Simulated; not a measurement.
# CaB6-type ThB6

Computed with an electronic-structure code (plane waves, PAW, 420 eV cutoff): PBE, scalar-relativistic, no spin polarisation, 8×8×8 k-mesh, Gaussian smearing of 0.05 eV. The datasets are the program's generated set soft_2.

```
Th B
1.0
     4.10920    0.00000    0.00000
     0.00000    4.10920    0.00000
     0.00000    0.00000    4.10920
Th B
1 6
Direct
  0.00000 0.00000 0.00000
  0.19745 0.50000 0.50000
  0.80255 0.50000 0.50000
  0.50000 0.50000 0.19745
  0.50000 0.50000 0.80255
  0.50000 0.19745 0.50000
  0.50000 0.80255 0.50000
```

The start was a prototype's sites filled with these elements; the Crystallography Open Database holds the compound in this structure.

The cell has space group Pm-3m (read at 0.01 Å). In it the stress is 0.00, 0.00, 0.00, 0.00, 0.00, 0.00 GPa and the largest force component 0.003 eV/Å. Each change below starts from this cell, without further relaxation. Stress is in GPa, positive in compression, in the order xx, yy, zz, yz, xz, xy; energies are counted from the cell above and are free energies with the smearing's entropy, which match forces and stress in a metal.

**Question.** What happens when atom 7 (B) is moved by 0.08 Å along z?

**Answer.** The energy changes by 38.1 meV per cell, and the force on it along the shift is -0.958 eV/Å (−F/u = 11.97 eV/Å²). Stress: 0.03, 0.18, 0.20, -1.72, 0.00, 0.00.
```tsv
atom	Fx (eV/Å)	Fy	Fz
Th1	0.000	0.005	0.108
B2	0.004	0.007	0.012
B3	-0.004	0.007	0.012
B4	0.000	0.019	0.331
B5	0.000	-0.139	0.406
B6	0.000	-0.032	0.089
B7	0.000	0.134	-0.958
```
In a harmonic crystal the energy would rise by −½F·u = ½ × 11.97 × 0.08² eV = 38.3 meV, which matches.

**Question.** What happens when atom 4 (B) is moved by 0.12 Å along x?

**Answer.** The energy changes by 86.1 meV per cell, and the force on it along the shift is -1.443 eV/Å (−F/u = 12.02 eV/Å²). Stress: 0.45, 0.05, 0.41, 0.00, 2.54, 0.00.
```
atom  Fx (eV/Å)      Fy      Fz
 Th1      0.163   0.000  -0.010
  B2      0.467   0.000   0.005
  B3      0.638   0.000   0.267
  B4     -1.443   0.000  -0.304
  B5      0.138   0.000   0.072
  B6      0.018   0.019  -0.015
  B7      0.018  -0.019  -0.015
```
In a harmonic crystal the energy would rise by −½F·u = ½ × 12.02 × 0.12² eV = 86.6 meV, which matches.

**Question.** What stress follows from an engineering strain of -1 % in xz, atoms carried along?

**Answer.** 0.03, 0.01, 0.03, 0.00, 1.41, 0.00 GPa; the energy changes by 3.1 meV per cell.
| atom | Fx (eV/Å) | Fy | Fz |
| --- | --- | --- | --- |
| Th1 | 0.000 | 0.000 | 0.000 |
| B2 | -0.004 | 0.000 | -0.096 |
| B3 | 0.004 | 0.000 | 0.096 |
| B4 | -0.096 | 0.000 | -0.004 |
| B5 | 0.096 | 0.000 | 0.004 |
| B6 | 0.000 | -0.005 | 0.000 |
| B7 | 0.000 | 0.005 | 0.000 |
The change of the stress over the strain gives a clamped-atom stiffness of about 141 GPa for this component.
In a harmonic crystal the energy would rise by V(½Cε² − σ₀ε), with σ₀ the stress of the unstrained cell, = 3.1 meV, which matches.

**Question.** A single strain component, atoms carried along, gave the stress 0.42, 0.42, 5.33, 0.00, 0.00, 0.00. Which component, and about how large?

**Answer.** An engineering strain of -1 % in zz; the energy changes by 11.5 meV per cell.

**Question.** All atoms and the cell are disturbed at random:
```xyz
7
Lattice="4.0622 -0.0118 -0.0353 -0.0118 4.1179 0.0387 -0.0353 0.0387 4.0653" Properties=species:S:1:pos:R:3 pbc="T T T"
Th    0.0324    0.0160   -0.0089
B     0.8778    1.9948    2.1220
B     3.2000    2.0363    2.0334
B     1.9959    2.1314    0.7305
B     1.9870    2.0704    3.3010
B     1.9855    0.8146    2.0301
B     1.9667    3.3707    1.9978
```
Give the energy change, the stress and the forces.

**Answer.** 770.3 meV per cell; stress 7.76, 2.38, 10.92, 0.77, 4.25, -0.85 GPa.
```
atom  Fx (eV/Å)      Fy      Fz
 Th1     -0.428  -0.158   0.079
  B2     -4.564   1.600  -1.768
  B3      2.016   0.562  -0.069
  B4      0.319  -0.241   4.238
  B5      1.036   0.061  -2.591
  B6      0.956   0.575  -0.063
  B7      0.665  -2.399   0.174
```

**Question.** All atoms and the cell are disturbed at random:
```
CELL_PARAMETERS angstrom
4.12422 0.00008 -0.03368
0.00008 4.12879 0.04857
-0.03368 0.04857 4.06267
ATOMIC_POSITIONS crystal
Th 0.03006 0.02156 0.96989
B 0.14152 0.49321 0.55015
B 0.82038 0.46296 0.51180
B 0.51169 0.50133 0.24385
B 0.51842 0.49220 0.78615
B 0.47838 0.24793 0.43679
B 0.49955 0.78079 0.50138
```
Give the energy change, the stress and the forces.

**Answer.** 5956.0 meV per cell; stress 22.71, 28.69, 25.91, -20.43, 1.81, 7.28 GPa.
```tsv
atom	Fx (eV/Å)	Fy	Fz
Th1	-0.360	-1.195	1.041
B2	13.297	1.502	-0.178
B3	-10.173	0.501	-1.005
B4	0.515	9.090	-13.983
B5	-1.510	0.104	4.255
B6	-1.123	-15.213	9.992
B7	-0.646	5.210	-0.121
```

Spin–orbit coupling, which matters for such heavy elements, is left out.

Time and hardware: 7 timed runs behind this (PBE single point; inputs of 7 atoms) took 2.5 to 16 s of wall time each (median 10 s), on 4 threads of Arm Neoverse V1. Launch command: `dft run input.yaml --threads 4 --pin off --max-ram 8192MiB --backend cpu --events-out ev --progress --plain --runs-dir out`. The hosts were shared, and the program was a development build.
